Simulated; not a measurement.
Method: DFT PBE, scalar-relativistic, plane waves, PAW. Several structures of GaP4 were relaxed, and the powder pattern of one of them was computed from 10° to 70° in 2θ (λ = 1.5406 Å; lines under 1 % are left out).

Cu Kα1 powder pattern (kinematic, no thermal factors).
```
2θ (°)  relative intensity
 15.47                 100
 25.39                  35
 29.87                   8
 31.23                  10
 39.59                  30
 40.67                  16
 44.75                  11
 47.62                  14
 52.15                   3
 54.73                   2
 55.58                  12
 61.26                   9
 62.05                   5
 65.14                   2
 67.41                  10
```

**Question.** Which structure gives it?
A.

```
Ga P
1.0
     5.10311    0.00000    0.00000
     0.00000    5.10311    0.00000
     0.00000    0.00000    5.10311
Ga P
1 4
Direct
  0.00000 0.00000 0.00000
  0.34514 0.65487 0.65487
  0.65487 0.34514 0.65487
  0.65487 0.65487 0.34514
  0.34514 0.34514 0.34514
```

B.

```
Ga P
1.0
     0.00000    4.95688    4.95688
     4.95688    0.00000    4.95688
     4.95688    4.95688    0.00000
Ga P
1 4
Direct
  0.00000 0.00000 0.00000
  0.16998 0.16998 0.16998
  0.49005 0.16998 0.16998
  0.16998 0.16998 0.49005
  0.16998 0.49005 0.16998
```

C.

```
Ga P
1.0
     5.78056    0.00000    0.00000
     0.00000    5.78056    0.00000
     0.00000    0.00000    2.47524
Ga P
1 4
Direct
  0.00000 0.00000 0.00000
  0.79541 0.50000 0.00000
  0.20459 0.50000 0.00000
  0.50000 0.79541 0.00000
  0.50000 0.20459 0.00000
```

**Answer.** B. Its strongest line, at 2θ = 15.47°, has d = λ/(2 sin θ) = 5.724 Å and is the (1 1 1) reflection of the conventional F-43m cell with a = 9.914 Å. The others have their strongest lines at 24.7° (A); 34.7° (C).

The cells needn't be stable.
